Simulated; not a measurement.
This trial cell of Zn₂SbO₄ was written down by chemical analogy (Imma, No. 74). Its size is a guess.

```cif
data_structure
_symmetry_space_group_name_H-M 'Imma'
_symmetry_Int_Tables_number 74
_cell_length_a 6.3600
_cell_length_b 6.3600
_cell_length_c 9.0000
_cell_angle_alpha 90.000
_cell_angle_beta 90.000
_cell_angle_gamma 90.000
_cell_volume 364.05
loop_
_atom_site_label
_atom_site_type_symbol
_atom_site_symmetry_multiplicity
_atom_site_Wyckoff_symbol
_atom_site_fract_x
_atom_site_fract_y
_atom_site_fract_z
_atom_site_occupancy
Zn1 Zn 4 e 0.50000 0.75000 0.12500 1
Zn2 Zn 4 c 0.25000 0.75000 0.75000 1
Sb1 Sb 4 a 0.00000 0.50000 0.00000 1
O1 O 8 i 0.23500 0.75000 0.99000 1
O2 O 8 h 0.00000 0.51500 0.76000 1
```

Theory: DFT PBE, scalar-relativistic, plane waves, PAW. Cutoff 420 eV, Gaussian smearing, Γ-centred meshes. Cell and atoms relax first on a coarse mesh, the cell is then made exact in the group found at 0.06 to 0.08 Å, and last on a converged mesh; the steps can't lower the symmetry of their start. No spin polarisation.

A guess keeps its type if space group and coordination stay and the shape of the cell changes little (axis ratios within about 15 %, angles within 6°); the volume may change.

Question: Does it keep its structure type, or change into something else?

Answer: It keeps its type. The symmetry stays Imma (No. 74). The volume per atom shrinks by 2.6 %, from 13.0 to 12.7 Å³. The shortest distance goes from 2.08 Å (Zn–O) to 2.05 Å (Zn–O). Counting neighbours within 15 % of an atom's shortest distance, the start has O 4, Sb 6, Zn 4/6 and the end O 4, Sb 6, Zn 4/6.

The zero of energy is the elements' standard structures at the same level (O₂ as a molecule); no fitted shifts are applied.

Question: At what energy does it end?

Answer: −1.24 eV/atom. Whether it is stable depends on the other phases of the system, which aren't compared here.

The last run used an 8×8×8 mesh for its 14-atom cell and Gaussian smearing of 0.10 eV. Spin–orbit coupling, which can matter for Sb, is left out. A structure relaxed within its symmetry needn't be a true minimum.

In counts of neighbours, a slash parts the counts of unlike sites.

Run times: of two of the runs behind this (PBE cell relaxation; inputs of 14 atoms), the shorter needed 95 s of wall time and the longer 9.3 min, on one thread of Intel Xeon Platinum 8488C (Sapphire Rapids). Launch command: `dft run input.yaml --threads 1 --pin off --max-ram 2560MiB --backend cpu --events-out ev --progress --plain --runs-dir out`. The hosts were shared with other jobs. The program was a development build.
